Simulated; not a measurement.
Start of a relaxation of Hf₅TiN₆:

```xyz
12
Lattice="5.8629 0.0000 0.0000 -2.9315 5.0774 0.0000 0.0000 0.0000 5.8507" Properties=species:S:1:pos:R:3 pbc="T T T"
Hf    0.0000    3.3850    2.9253
Hf    2.9315    1.6925    2.9253
Hf   -1.9543    3.3850    0.0000
Hf    3.9086    0.0000    0.0000
Hf    0.9772    1.6925    0.0000
Ti    0.0000    0.0000    2.9253
N    -0.9772    1.6925    4.3880
N     1.9543    3.3850    4.3880
N     1.9543    0.0000    4.3880
N    -0.9772    1.6925    1.4627
N     1.9543    3.3850    1.4627
N     1.9543    0.0000    1.4627
```

The calculation used DFT PBE, scalar-relativistic, plane waves, PAW. Cutoff 420 eV, Gaussian smearing, Γ-centred meshes. Cell and atoms relax first on a coarse mesh and then on a finer one. In between, the cell is made exact in the group found at 0.06 Å. In metals the finer mesh still leaves noise of several meV/atom or more. The steps can't lower the symmetry of their start. Collinear spin, starting moments Ti 1.0 μB; they died out on the coarse mesh, so the last step has no spin.

A guess keeps its type if space group and coordination stay and the shape of the cell changes little (axis ratios within about 15 %, angles within 6°); the volume may change.

Question: Does this structure survive the relaxation?

Answer: It keeps its type. The symmetry stays P-62m (No. 189). The volume per atom shrinks by 21.0 %, from 14.5 to 11.5 Å³. The shortest distance goes from 2.44 Å (Hf–N and Ti–N) to 2.24 Å (Ti–N). The ratio c/a of the conventional cell changes by a factor of 1.00. Counting neighbours within 15 % of an atom's shortest distance, the start has Hf 6, N 6, Ti 6 and the end Hf 6, N 6, Ti 6.

Energies over the elements count from the elements' standard structures at the same level (N₂ as a molecule), with no fitted energy shifts.

Question: At what energy does it end?

Answer: −1.61 eV/atom. It lies below the elements, which doesn't yet make it stable against other compounds or structures.

The last run used a 12×12×8 mesh (in the run's order of axes) for its 12-atom cell and Gaussian smearing of 0.10 eV. These runs have no spin–orbit coupling, which can matter for Hf. A structure relaxed within its symmetry needn't be a true minimum.

Wall time of the runs with 12 atoms in the input, where recorded: PBE single point, 46 s; PBE cell relaxation (3 runs), 67 s to 6.8 min each. They ran on one thread of Intel Xeon 6975P-C (Granite Rapids). Launch command: `dft run input.yaml --threads 1 --pin off --max-ram 2560MiB --backend cpu --events-out ev --progress --plain --runs-dir out`. The times give a sense of scale, and aren't a controlled comparison. The hosts were shared, so the times are rough. The program was a development build.
